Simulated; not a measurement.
# ZrRh: one candidate structure, part 2 of 2

Where does ZrRh go from the start given, CrB type (Cmcm, No. 63)?

DFT PBE, scalar-relativistic, plane waves, PAW.

## (4) The relaxation

input.yaml reads:

```yaml
crystal:
  lattice:
    - [1.6153756994, -5.0448329912, 0.0]
    - [1.6153756994, 5.0448329912, 0.0]
    - [0.0, 0.0, 4.482352401]
  atoms:
    - { symbol: Zr, position: [0.8603830005, 0.1396169995, 0.75] }
    - { symbol: Zr, position: [0.1396169995, 0.8603830005, 0.25] }
    - { symbol: Rh, position: [0.5930371082, 0.4069628918, 0.75] }
    - { symbol: Rh, position: [0.4069628918, 0.5930371082, 0.25] }
basis:
  ecutwfc: 420
kpoints:
  mp_grid: { grid: [16, 16, 10] }
hamiltonian:
  xc: pbe
scf:
  occupations: { method: gaussian, width: 0.1 }
output:
  forces: true
  stress: true
  eigenvalues: true
relax:
  adjacent_minimum: "off"
  f_tol: 0.01
  max_steps: 80
  cell: { stress_tol: 0.05 }
```

Run with:

```console
> dft run input.yaml --threads 1 --pin off --max-ram 2560MiB --backend cpu --events-out ev --progress --plain --runs-dir out
```

The log of the run:

```text
Warning: RAYON_NUM_THREADS=1 ignored (pool sized by the plan → 1); use --threads N
[... 9 set-up lines as earlier in the session ...]
Crystal: 4 atoms, lattice volume = 73.056 Å³
Basis set: ecut = 420 eV, 1435 PW (Γ), exchange–correlation on 72×72×60 points (8 copies of the dense FFT grid, shifted against one another)
Bands: 35, of which v1, the nominal top of the filled ones, is band 29 counted from 1 (28 counted from 0)
[... 2 set-up lines as earlier in the session ...]
k-points: 438 of 2560
[... 8 set-up lines as earlier in the session ...]
SCF iter   1: F=—  HF=-21176.641044 eV  |F-HF|=—  |Δ(HF+E_count)|=         —  Δρ=6.16e-3  dr2=4.90e-2  ethr=1.77e-3  ⟨swp⟩=4.3  Hψ=47866  notcnv=0
preconditioner: auto → Kerker (q_TF=auto, 2.625 Å⁻¹)  [metal: Δε(μ)=0.005 eV  Ē_g=4.391 eV  σ=0.100 eV  W_gap=0.03  n_scr=22 (ndim 8)  ℏωp=22.2 eV  f_vac=0.000  D(μ)=3.29/eV (n_scr^D=28)]
SCF iter   2: F=—  HF=-21176.638908 eV  |F-HF|=—  |Δ(HF+E_count)|=   2.14e-3  Δρ=2.64e-3  dr2=9.54e-3  ethr=8.45e-5  ⟨swp⟩=1.3  Hψ=18995  notcnv=0
SCF iter   3: F=—  HF=-21176.638071 eV  |F-HF|=—  |Δ(HF+E_count)|=   8.37e-4  Δρ=6.35e-4  dr2=4.56e-4  ethr=1.64e-5  ⟨swp⟩=2.1  Hψ=17618  notcnv=0
SCF iter   4: F=—  HF=-21176.638025 eV  |F-HF|=—  |Δ(HF+E_count)|=   4.63e-5  Δρ=1.05e-4  dr2=6.18e-6  ethr=7.86e-7  ⟨swp⟩=2.0  Hψ=20423  notcnv=0
SCF iter   5: F=—  HF=-21176.638021 eV  |F-HF|=—  |Δ(HF+E_count)|=   3.45e-6  Δρ=3.06e-5  dr2=6.80e-7  ethr=1.07e-8  ⟨swp⟩=2.6  Hψ=27342  notcnv=0
SCF iter   6: F=-21176.638021 eV  HF=-21176.638021 eV  |F-HF|=1.33e-8  |Δ(HF+E_count)|=   4.26e-8  Δρ=7.08e-6  dr2=3.31e-8  ethr=1.72e-10  ⟨swp⟩=7.4  Hψ=63919  notcnv=0
SCF 1 converged in 6 iterations: F = -21176.638021 eV  dr2 = 3.31e-8
relax step   1: F+E_penalty+E_count = -21176.63802124 eV  Δ(F+E_penalty+E_count) = +0.000e0 eV  max|allowed force component| = 9.589e-2 eV/Å  Δτ_max = 0.0000 Å  P = -0.013 GPa  Ω = 73.056 Å³  (6 SCF iters, dr2 threshold 1.00e-7 eV, accepted)
Crystal: 4 atoms, lattice volume = 72.882 Å³
Basis set: ecut = 420 eV, 1427 PW (Γ), exchange–correlation on 72×72×60 points (8 copies of the dense FFT grid, shifted against one another)
[... 2 set-up lines as earlier in the session ...]
iter 1 solved again at ethr=1.75e-4 eV; its pass at ethr=3.10e-3 eV (dr2=1.01e-1 eV) is discarded
SCF iter   1: F=—  HF=-21176.653446 eV  |F-HF|=—  |Δ(HF+E_count)|=         —  Δρ=7.17e-3  dr2=1.06e-1  ethr=1.75e-4  ⟨swp⟩=1.0  Hψ=61430  notcnv=0
preconditioner: auto → Kerker (q_TF=auto, 2.626 Å⁻¹)  [metal: Δε(μ)=0.000 eV  Ē_g=4.330 eV  σ=0.100 eV  W_gap=0.00  n_scr=22 (ndim 8)  ℏωp=22.2 eV  f_vac=0.000  D(μ)=3.26/eV (n_scr^D=28)]
SCF iter   2: F=—  HF=-21176.639905 eV  |F-HF|=—  |Δ(HF+E_count)|=   1.35e-2  Δρ=3.73e-3  dr2=3.41e-2  ethr=1.75e-4  ⟨swp⟩=1.0  Hψ=15330  notcnv=0
SCF iter   3: F=—  HF=-21176.633561 eV  |F-HF|=—  |Δ(HF+E_count)|=   6.34e-3  Δρ=1.05e-3  dr2=5.02e-4  ethr=5.88e-5  ⟨swp⟩=2.0  Hψ=21004  notcnv=0
SCF iter   4: F=—  HF=-21176.633470 eV  |F-HF|=—  |Δ(HF+E_count)|=   9.11e-5  Δρ=1.91e-4  dr2=6.06e-5  ethr=8.65e-7  ⟨swp⟩=1.2  Hψ=16085  notcnv=0
SCF iter   5: F=—  HF=-21176.633454 eV  |F-HF|=—  |Δ(HF+E_count)|=   1.57e-5  Δρ=1.48e-4  dr2=1.33e-5  ethr=1.05e-7  ⟨swp⟩=2.4  Hψ=24642  notcnv=0
SCF iter   6: F=—  HF=-21176.633453 eV  |F-HF|=—  |Δ(HF+E_count)|=   1.58e-6  Δρ=6.79e-5  dr2=1.49e-6  ethr=2.30e-8  ⟨swp⟩=2.0  Hψ=21026  notcnv=0
SCF iter   7: F=-21176.633453 eV  HF=-21176.633453 eV  |F-HF|=1.42e-8  |Δ(HF+E_count)|=   2.17e-7  Δρ=1.03e-5  dr2=4.49e-8  ethr=6.90e-10  ⟨swp⟩=5.1  Hψ=61189  notcnv=0
SCF 2 converged in 7 iterations: F = -21176.633453 eV  dr2 = 4.49e-8
relax step   2: F+E_penalty+E_count = -21176.63345269 eV  Δ(F+E_penalty+E_count) = +4.569e-3 eV  max|allowed force component| = 1.581e-1 eV/Å  Δτ_max = 0.0380 Å  P = +0.124 GPa  Ω = 72.882 Å³  energy of the carried Pulay correction = +6.357e-5 eV  (7 SCF iters, dr2 threshold 4.00e-7 eV, rejected (line search))
iter 1 solved again at ethr=7.95e-5 eV; its pass at ethr=3.10e-3 eV (dr2=4.61e-2 eV) is discarded
SCF iter   1: F=—  HF=-21176.648644 eV  |F-HF|=—  |Δ(HF+E_count)|=         —  Δρ=5.06e-3  dr2=4.83e-2  ethr=7.95e-5  ⟨swp⟩=1.0  Hψ=58459  notcnv=0
preconditioner: auto → Kerker (q_TF=auto, 2.625 Å⁻¹)  [metal: Δε(μ)=0.004 eV  Ē_g=4.371 eV  σ=0.100 eV  W_gap=0.02  n_scr=22 (ndim 8)  ℏωp=22.2 eV  f_vac=0.000  D(μ)=3.33/eV (n_scr^D=32)]
SCF iter   2: F=—  HF=-21176.642268 eV  |F-HF|=—  |Δ(HF+E_count)|=   6.38e-3  Δρ=2.63e-3  dr2=1.53e-2  ethr=7.95e-5  ⟨swp⟩=1.0  Hψ=15330  notcnv=0
SCF iter   3: F=—  HF=-21176.639375 eV  |F-HF|=—  |Δ(HF+E_count)|=   2.89e-3  Δρ=7.69e-4  dr2=2.23e-4  ethr=2.65e-5  ⟨swp⟩=2.0  Hψ=21012  notcnv=0
SCF iter   4: F=—  HF=-21176.639341 eV  |F-HF|=—  |Δ(HF+E_count)|=   3.40e-5  Δρ=1.29e-4  dr2=2.77e-5  ethr=3.85e-7  ⟨swp⟩=1.1  Hψ=15362  notcnv=0
SCF iter   5: F=—  HF=-21176.639330 eV  |F-HF|=—  |Δ(HF+E_count)|=   1.11e-5  Δρ=1.01e-4  dr2=6.01e-6  ethr=4.78e-8  ⟨swp⟩=2.2  Hψ=24715  notcnv=0
SCF iter   6: F=—  HF=-21176.639329 eV  |F-HF|=—  |Δ(HF+E_count)|=   7.06e-7  Δρ=4.64e-5  dr2=6.79e-7  ethr=1.04e-8  ⟨swp⟩=2.0  Hψ=21026  notcnv=0
SCF iter   7: F=—  HF=-21176.639329 eV  |F-HF|=—  |Δ(HF+E_count)|=   2.33e-7  Δρ=6.98e-6  dr2=2.06e-8  ethr=1.17e-9  ⟨swp⟩=2.6  Hψ=25594  notcnv=0
SCF iter   8: F=—  HF=-21176.639329 eV  |F-HF|=—  |Δ(HF+E_count)|=   2.14e-9  Δρ=1.23e-6  dr2=7.44e-10  ethr=3.55e-11  ⟨swp⟩=2.1  Hψ=25075  notcnv=0
SCF iter   9: F=—  HF=-21176.639329 eV  |F-HF|=—  |Δ(HF+E_count)|=  5.09e-11  Δρ=2.45e-7  dr2=4.53e-11  ethr=1.28e-12  ⟨swp⟩=2.3  Hψ=23518  notcnv=0
SCF iter  10: F=-21176.639329 eV  HF=-21176.639329 eV  |F-HF|=3.64e-12  |Δ(HF+E_count)|=  1.46e-11  Δρ=5.43e-8  dr2=1.37e-12  ethr=1.00e-12  ⟨swp⟩=4.1  Hψ=49944  notcnv=0
the search or the solves at the SCF's close seem to have found levels that the self-consistency loop had missed (the run counts 1). By its estimate they hold under 1e-12 electrons; where the run keeps them, the occupations were computed again with them
SCF 3 converged in 10 iterations: F = -21176.639329 eV  dr2 = 1.37e-12
relax step   3: F+E_penalty+E_count = -21176.63932894 eV  Δ(F+E_penalty+E_count) = -1.308e-3 eV  max|allowed force component| = 5.242e-3 eV/Å  Δτ_max = 0.0126 Å  P = -0.091 GPa  Ω = 73.056 Å³  energy of the carried Pulay correction = +8.366e-8 eV  (10 SCF iters, accepted)
Crystal: 4 atoms, lattice volume = 72.968 Å³
iter 1 solved again at ethr=3.46e-7 eV; its pass at ethr=3.10e-3 eV (dr2=2.01e-4 eV) is discarded
SCF iter   1: F=—  HF=-21176.639406 eV  |F-HF|=—  |Δ(HF+E_count)|=         —  Δρ=3.61e-4  dr2=2.11e-4  ethr=3.46e-7  ⟨swp⟩=2.1  Hψ=67846  notcnv=0
preconditioner: auto → Kerker (q_TF=auto, 2.626 Å⁻¹)  [metal: Δε(μ)=0.001 eV  Ē_g=4.360 eV  σ=0.100 eV  W_gap=0.00  n_scr=22 (ndim 8)  ℏωp=22.2 eV  f_vac=0.000  D(μ)=3.32/eV (n_scr^D=32)]
SCF iter   2: F=—  HF=-21176.639391 eV  |F-HF|=—  |Δ(HF+E_count)|=   1.51e-5  Δρ=1.48e-4  dr2=4.27e-5  ethr=3.46e-7  ⟨swp⟩=1.0  Hψ=15332  notcnv=0
SCF iter   3: F=—  HF=-21176.639375 eV  |F-HF|=—  |Δ(HF+E_count)|=   1.65e-5  Δρ=3.88e-5  dr2=3.13e-6  ethr=7.36e-8  ⟨swp⟩=1.1  Hψ=15395  notcnv=0
SCF iter   4: F=—  HF=-21176.639374 eV  |F-HF|=—  |Δ(HF+E_count)|=   6.85e-7  Δρ=1.02e-5  dr2=9.73e-8  ethr=5.39e-9  ⟨swp⟩=2.2  Hψ=18756  notcnv=0
iter 5 did not close the SCF: its close was put off for the readings that it lacked (scf_convergence_deferred on its scf_iter line)
SCF iter   5: F=-21176.639374 eV  HF=-21176.639374 eV  |F-HF|=2.31e-9  |Δ(HF+E_count)|=   2.61e-8  Δρ=3.63e-6  dr2=5.57e-9  ethr=1.68e-10  ⟨swp⟩=2.0  Hψ=22185  notcnv=0
SCF iter   6: F=-21176.639374 eV  HF=-21176.639374 eV  |F-HF|=3.57e-10  |Δ(HF+E_count)|=  6.40e-10  Δρ=7.20e-7  dr2=6.50e-10  ethr=9.60e-12  ⟨swp⟩=1.8  Hψ=47283  notcnv=0
SCF 4 converged in 6 iterations: F = -21176.639374 eV  dr2 = 6.50e-10
relax step   4: F+E_penalty+E_count = -21176.63937382 eV  Δ(F+E_penalty+E_count) = -4.488e-5 eV  max|allowed force component| = 2.325e-3 eV/Å  Δτ_max = 0.0007 Å  P = +0.112 GPa  Ω = 72.968 Å³  energy of the carried Pulay correction = +3.198e-5 eV  (6 SCF iters, dr2 threshold 4.52e-8 eV, accepted)
Crystal: 4 atoms, lattice volume = 73.018 Å³
iter 1 solved again at ethr=1.53e-7 eV; its pass at ethr=3.10e-3 eV (dr2=8.90e-5 eV) is discarded
SCF iter   1: F=—  HF=-21176.639395 eV  |F-HF|=—  |Δ(HF+E_count)|=         —  Δρ=2.64e-4  dr2=9.08e-5  ethr=1.53e-7  ⟨swp⟩=2.5  Hψ=69276  notcnv=0
preconditioner: auto → Kerker (q_TF=auto, 2.626 Å⁻¹)  [metal: Δε(μ)=0.003 eV  Ē_g=4.360 eV  σ=0.100 eV  W_gap=0.02  n_scr=22 (ndim 8)  ℏωp=22.2 eV  f_vac=0.000  D(μ)=3.33/eV (n_scr^D=32)]
SCF iter   2: F=—  HF=-21176.639385 eV  |F-HF|=—  |Δ(HF+E_count)|=   9.61e-6  Δρ=9.36e-5  dr2=1.39e-5  ethr=1.53e-7  ⟨swp⟩=1.0  Hψ=15343  notcnv=0
SCF iter   3: F=—  HF=-21176.639378 eV  |F-HF|=—  |Δ(HF+E_count)|=   6.49e-6  Δρ=2.47e-5  dr2=8.69e-7  ethr=2.39e-8  ⟨swp⟩=1.1  Hψ=15402  notcnv=0
iter 4 did not close the SCF: its close was put off for the readings that it lacked (scf_convergence_deferred on its scf_iter line)
SCF iter   4: F=-21176.639378 eV  HF=-21176.639378 eV  |F-HF|=8.45e-9  |Δ(HF+E_count)|=   1.48e-7  Δρ=6.41e-6  dr2=1.73e-8  ethr=1.50e-9  ⟨swp⟩=1.6  Hψ=16014  notcnv=0
iter 5 did not close the SCF: its close was put off for the readings that it lacked (scf_convergence_deferred on its scf_iter line)
SCF iter   5: F=-21176.639378 eV  HF=-21176.639378 eV  |F-HF|=3.39e-9  |Δ(HF+E_count)|=   4.59e-9  Δρ=2.05e-6  dr2=4.35e-9  ethr=2.99e-11  ⟨swp⟩=2.0  Hψ=28037  notcnv=0
SCF iter   6: F=-21176.639378 eV  HF=-21176.639378 eV  |F-HF|=1.46e-11  |Δ(HF+E_count)|=  3.27e-10  Δρ=2.72e-7  dr2=4.71e-11  ethr=7.50e-12  ⟨swp⟩=2.0  Hψ=38206  notcnv=0
SCF 5 converged in 6 iterations: F = -21176.639378 eV  dr2 = 4.71e-11
relax step   5: F+E_penalty+E_count = -21176.63937831 eV  Δ(F+E_penalty+E_count) = -4.488e-6 eV  max|allowed force component| = 1.153e-3 eV/Å  Δτ_max = 0.0002 Å  P = +0.010 GPa  Ω = 73.018 Å³  energy of the carried Pulay correction = +1.395e-5 eV  (6 SCF iters, dr2 threshold 4.10e-8 eV, accepted)
Initial wavefunctions: pseudopotential atomic-orbital guess (no wavefunctions were taken with the density)
iter 1 solved again at ethr=6.93e-8 eV; its pass at ethr=3.10e-3 eV (dr2=4.02e-5 eV) is discarded
SCF iter   1: F=—  HF=-21176.639364 eV  |F-HF|=—  |Δ(HF+E_count)|=         —  Δρ=2.86e-5  dr2=1.51e-8  ethr=6.93e-8  ⟨swp⟩=3.0  Hψ=92111  notcnv=0
preconditioner: auto → Kerker (q_TF=auto, 2.626 Å⁻¹)  [metal: Δε(μ)=0.003 eV  Ē_g=4.359 eV  σ=0.100 eV  W_gap=0.02  n_scr=22 (ndim 8)  ℏωp=22.2 eV  f_vac=0.000  D(μ)=3.33/eV (n_scr^D=32)]
SCF iter   2: F=—  HF=-21176.639360 eV  |F-HF|=—  |Δ(HF+E_count)|=   4.52e-6  Δρ=1.45e-5  dr2=3.69e-9  ethr=2.60e-11  ⟨swp⟩=3.0  Hψ=33865  notcnv=0
SCF iter   3: F=—  HF=-21176.639360 eV  |F-HF|=—  |Δ(HF+E_count)|=   4.87e-7  Δρ=1.03e-6  dr2=1.21e-10  ethr=6.37e-12  ⟨swp⟩=1.3  Hψ=17589  notcnv=0
iter 4 did not close the SCF: its close was put off for the readings that it lacked (scf_convergence_deferred on its scf_iter line)
SCF iter   4: F=-21176.639360 eV  HF=-21176.639360 eV  |F-HF|=1.82e-11  |Δ(HF+E_count)|=   1.98e-9  Δρ=2.08e-7  dr2=1.19e-11  ethr=1.00e-12  ⟨swp⟩=1.0  Hψ=15330  notcnv=0
iter 5 did not close the SCF: its close was put off for the readings that it lacked (scf_convergence_deferred on its scf_iter line)
SCF iter   5: F=-21176.639360 eV  HF=-21176.639360 eV  |F-HF|=3.64e-12  |Δ(HF+E_count)|=  2.18e-11  Δρ=4.51e-8  dr2=1.49e-12  ethr=1.00e-12  ⟨swp⟩=1.0  Hψ=15330  notcnv=0
iter 6 did not close the SCF: its close was put off for the readings that it lacked (scf_convergence_deferred on its scf_iter line)
SCF iter   6: F=-21176.639360 eV  HF=-21176.639360 eV  |F-HF|=7.28e-12  |Δ(HF+E_count)|=    0.00e0  Δρ=1.42e-8  dr2=1.43e-13  ethr=1.00e-12  ⟨swp⟩=1.0  Hψ=15330  notcnv=0
iter 7 did not close the SCF: its close was put off for the readings that it lacked (scf_convergence_deferred on its scf_iter line)
SCF iter   7: F=-21176.639360 eV  HF=-21176.639360 eV  |F-HF|=7.28e-12  |Δ(HF+E_count)|=  7.28e-12  Δρ=2.10e-9  dr2=3.51e-15  ethr=1.00e-12  ⟨swp⟩=1.0  Hψ=15330  notcnv=0
SCF iter   8: F=-21176.639360 eV  HF=-21176.639360 eV  |F-HF|=0.00e0  |Δ(HF+E_count)|=  1.09e-11  Δρ=5.80e-10  dr2=1.67e-16  ethr=1.00e-12  ⟨swp⟩=1.6  Hψ=33155  notcnv=0
SCF 6 converged in 8 iterations: F = -21176.639360 eV  dr2 = 1.67e-16
relax step   6: F+E_penalty+E_count = -21176.63936018 eV  Δ(F+E_penalty+E_count) = +1.813e-5 eV  max|allowed force component| = 1.148e-3 eV/Å  Δτ_max = 0.0000 Å  P = +0.010 GPa  Ω = 73.018 Å³  stress off target by 2.37e-2 GPa  SCF on the basis re-selected at this cell (its energy is not comparable with the rows above)  (8 SCF iters)
basis re-selected at this cell: Δ(F+E_penalty+E_count) = +1.813e-5 eV, ΔP = +0.000 GPa vs the last step (what re-selecting the basis moved, of the pressure what is left beyond the Pulay correction that the steps carried, after the strain that the cell walked since its last selection, with what the two solves' SCF thresholds leave and, on support functions, any second-order correction that the steps lacked; it is no measure of the basis error at this ecutwfc). This SCF's stress stands 2.37e-2 GPa from its target on what of the cell is left free (relax.cell.stress_tol is 5.00e-2 GPa) and its largest allowed force component is 1.15e-3 eV/Å (relax.f_tol is 1.00e-2 eV/Å): within both
SCF converged after 8 iterations
Free energy (F): -21176.639360 eV
Harris-Foulkes:  -21176.639360 eV  (|F-HF|=0.00e0)
Internal energy: -21176.622723 eV  (E = F + TS)
E sigma→0 (E₀):  -21176.631041 eV
Entropy (-TS):   -0.016638 eV (-4.159 meV/atom)
Fermi energy:    17.340229 eV
--- Per-component energies (eV) ---
  E_band       = -452.360166
  E_kinetic    = 1815.470389
  E_local      = -5188.692525  (includes V_loc(G=0)·N_el)
  E_nonlocal   = 869.748310
  E_hartree    = 1848.457423
  E_xc         = -768.756716
  E_vxc        = -941.072052  (∫ρ·V_xc dr)
  E_paw        = -13082.607210  (= ΣΔE_a)
  E_vpaw       = -704.730919  (= ΣTr[D̂ρ^β])
  E_aug_tail   = 0.001784  (compensation charges beyond the density's cutoff)
  E_ewald      = -6670.244178
  E_smearing   = -0.016638  (= −TS)
  E_closure    = 0.000000  (closes the sum)
  Σ components = -21176.639360   (vs F -21176.639360, Δ=0.00e0)
--- Forces (eV/Å), atoms counted from 1 ---
  atom   1  Zr     0.00000000    -0.00114845     0.00000000
  atom   2  Zr    -0.00000000     0.00114845    -0.00000000
  atom   3  Rh    -0.00000000    -0.00033420    -0.00000000
  atom   4  Rh     0.00000000     0.00033420     0.00000000
  max |Σ_I F_I| component: 4.88e-19 eV/Å
--- Stress (GPa, compression-positive) ---
        0.023702      -0.000000       0.000000
       -0.000000       0.010085      -0.000000
        0.000000      -0.000000      -0.004822
  P = ⅓ Tr σ = 0.0097 GPa (0.097 kbar)
--- Band table (eV; the first three rows and the last of 438) ---
  k-point 0: bands = ["-60.9903", "-60.9770", "-31.6380", "-31.6000", "-28.9971", "-28.9338", "-28.9008", "-28.8702", "-28.8429", "-28.8267", "-9.7607", "-9.7362", "-9.5495", "-9.5317", "-9.4740", "-9.4265", "10.8351", "12.7569", "12.9042", "13.3097", "13.4115", "14.4214", "14.9161", "15.0362", "15.2880", "15.5785", "15.8468", "16.0843", "17.5771", "18.2662", "18.6320", "18.9454", "19.4438", "19.5901", "20.1066"]
  k-point 1: bands = ["-60.9900", "-60.9773", "-31.6380", "-31.6020", "-28.9948", "-28.9389", "-28.8951", "-28.8703", "-28.8425", "-28.8271", "-9.7554", "-9.7364", "-9.5576", "-9.5362", "-9.4735", "-9.4283", "10.9420", "12.7551", "12.8897", "13.3607", "13.5797", "14.4810", "14.9089", "14.9959", "15.4072", "15.5961", "15.7777", "15.8292", "17.8317", "18.0395", "18.5142", "18.9605", "19.3139", "19.6043", "19.8828"]
  k-point 2: bands = ["-60.9891", "-60.9783", "-31.6378", "-31.6072", "-28.9886", "-28.9481", "-28.8845", "-28.8704", "-28.8413", "-28.8282", "-9.7405", "-9.7358", "-9.5796", "-9.5493", "-9.4720", "-9.4336", "11.2516", "12.7527", "12.9610", "13.5047", "13.9085", "14.6494", "14.8585", "14.9700", "15.2273", "15.6480", "15.6802", "15.7827", "17.4623", "18.1943", "18.2619", "18.6888", "19.3106", "19.4182", "19.6265"]
  k-point 437: bands = ["-60.9836", "-60.9836", "-31.6377", "-31.6377", "-28.9524", "-28.9524", "-28.8701", "-28.8701", "-28.8346", "-28.8346", "-9.8128", "-9.8128", "-9.5437", "-9.5437", "-9.4554", "-9.4554", "13.3972", "13.3972", "13.9391", "13.9391", "14.0985", "14.0985", "14.7040", "14.7040", "14.8209", "14.8209", "15.7292", "15.7292", "16.8310", "16.8310", "18.0244", "18.0244", "19.6934", "19.6934", "19.7663"]
--- Relaxed structure (5 steps of the walk, 4 accepted, 1 SCFs on fresh bases) ---
  F+E_penalty+E_count = -21176.63936018 eV   max|allowed force component| = 1.148e-3 eV/Å   (the final SCF, on the basis selected at the relaxed cell)
  cell:  # Å, volume = 73.0178 Å³
    - [1.617486316945051, -5.046651264252666, -2.9012320201059463e-33]
    - [1.617486316945051, 5.046651264252666, 8.174452088891533e-34]
    - [-2.8910509239116903e-33, 1.652029099378109e-33, 4.472544482486409]
  atoms:
    - { symbol: Zr, position: [0.8590760293340234, 0.14092397066597656, 0.75] }
    - { symbol: Zr, position: [0.14092397066597656, 0.8590760293340234, 0.25] }
    - { symbol: Rh, position: [0.5928056397204229, 0.4071943602795771, 0.75] }
    - { symbol: Rh, position: [0.4071943602795771, 0.5928056397204229, 0.25] }
```

Run time: 6.2 min. Hardware: 1 thread of Arm Neoverse V2, shared host; peak memory 0.99 GiB.

Step by step:

| step | energy from step 1 (eV/cell) | largest force component (eV/Å) | pressure (GPa) | volume (Å³) |
| --- | --- | --- | --- | --- |
| 1 | 0.0000 | 0.0959 | -0.01 | 73.06 |
| 2 | 0.0046 | 0.1581 | 0.12 | 72.88 |
| 3 | -0.0013 | 0.0052 | -0.09 | 73.06 |
| 4 | -0.0014 | 0.0023 | 0.11 | 72.97 |
| 5 | -0.0014 | 0.0012 | 0.01 | 73.02 |
| 6 | -0.0013 | 0.0011 | 0.01 | 73.02 |

Step 1 is the start. Step 6 repeats the geometry before it on a plane-wave basis chosen anew for that cell, so its energy need not be comparable with the rows above. Step 2 was tried and not accepted.

Lengths and angles in the start's conventional setting:

|  | before | after | change |
| --- | --- | --- | --- |
| a (Å) | 3.231 | 3.235 | +0.1 % |
| b (Å) | 10.090 | 10.093 | 0.0 % |
| c (Å) | 4.482 | 4.473 | -0.2 % |
| volume (Å³/atom) | 18.26 | 18.25 | -0.1 % |
| shortest distance (Å) | 2.697 | 2.688 | -0.4 % |
| space group (0.01 Å) | Cmcm | Cmcm | same |

The run keeps the 8 symmetry operations of the start, so it could not have lowered the symmetry.

## (5) Variant: dispersion d3bjatm, hubbard.sites [{species: Zr, l: d, u_eff: 2.0}], hubbard.double_counting fll, occupations.width 0.001

input.yaml reads:

```yaml
crystal:
  lattice:
    - [1.6174863169, -5.0466512643, 0.0]
    - [1.6174863169, 5.0466512643, 0.0]
    - [0.0, 0.0, 4.4725444825]
  atoms:
    - { symbol: Zr, position: [0.8590760293, 0.1409239707, 0.75] }
    - { symbol: Zr, position: [0.1409239707, 0.8590760293, 0.25] }
    - { symbol: Rh, position: [0.5928056397, 0.4071943603, 0.75] }
    - { symbol: Rh, position: [0.4071943603, 0.5928056397, 0.25] }
basis:
  ecutwfc: 420
kpoints:
  mp_grid: { grid: [16, 16, 10] }
hamiltonian:
  xc: pbe
  dispersion: d3bjatm
  hubbard: { sites: [{ species: Zr, l: d, u_eff: 2.0 }], double_counting: fll }
scf:
  occupations: { method: gaussian, width: 0.001 }
output:
  forces: true
  eigenvalues: true
  stress: true
```

Run with:

```console
> dft run input.yaml --threads 1 --pin off --max-ram 2560MiB --backend cpu --events-out ev --progress --plain --runs-dir out
```

The log of the run, shortened:

```text
Warning: RAYON_NUM_THREADS=1 ignored (pool sized by the plan → 1); use --threads N
Zr: projections on atomic orbitals take those of the free atom [Ar 3d10] 4s2 4p6 4d2 5s2, of charge +0.00 (hamiltonian.pseudopotentials.projection_atoms); the dataset's partial waves leave at most 4.4e-6 of an orbital's norm unspanned inside its sphere
[...]
  atom   1  Zr     0.00000000     0.01870104     0.00000000
  atom   2  Zr     0.00000000    -0.01870104    -0.00000000
  atom   3  Rh     0.00000000     0.01712961    -0.00000000
  atom   4  Rh     0.00000000    -0.01712961     0.00000000
[...]
--- Stress (GPa, compression-positive) ---
       -1.480660       0.000000       0.000000
        0.000000      -1.940132      -0.000000
        0.000000      -0.000000      -2.510241
  P = ⅓ Tr σ = -1.9770 GPa (-19.770 kbar)
--- Band table (eV; the first three rows and the last of 438) ---
[...]
Occupation matrices written to <dir>
```

Wall time 87 s (1 thread of Arm Neoverse V2, shared host); peak memory 1.7 GiB.

```tsv
run	ending	energy change	pressure (GPa)	gap (eV)	force (eV/Å)	cycles	time
step 4	converged	0	0.0	0.00	0.00	-	6.2 min
variant	converged	+507.7 meV/atom (σ→0) (U changed: no physical gain or loss) (offset of the dispersion model)	-2.0	0.00	0.02	11	87 s
```

Changing the dispersion term, Hubbard U and smearing moves the energy by +507.7 meV/atom (σ→0 values), and the pressure goes from 0.0 to -2.0 GPa. The U term adds an energy of its own, so the shift says nothing about which run is better.

## (6) Results

The summary covers parts 1 to 2. Changes of volume or cell count from the first structure of part 1.

Formation energies count from the elements, computed with the same settings in runs not shown here.

| quantity | value |
| --- | --- |
| cell (conventional) | a = 3.235 Å, b = 10.093 Å, c = 4.473 Å, α = 90.00°, β = 90.00°, γ = 90.00° |
| space group | Cmcm (No. 63) |
| volume | 18.25 Å³/atom |
| gap on the mesh | none (metal) |
| formation energy from the elements | -0.796 eV/atom |

What this shows: The space group stayed Cmcm, and from the first guess the volume went from 17.98 to 18.25 Å³/atom. With -0.80 eV/atom it lies under the elements, which doesn't yet make it stable against other compounds of them.
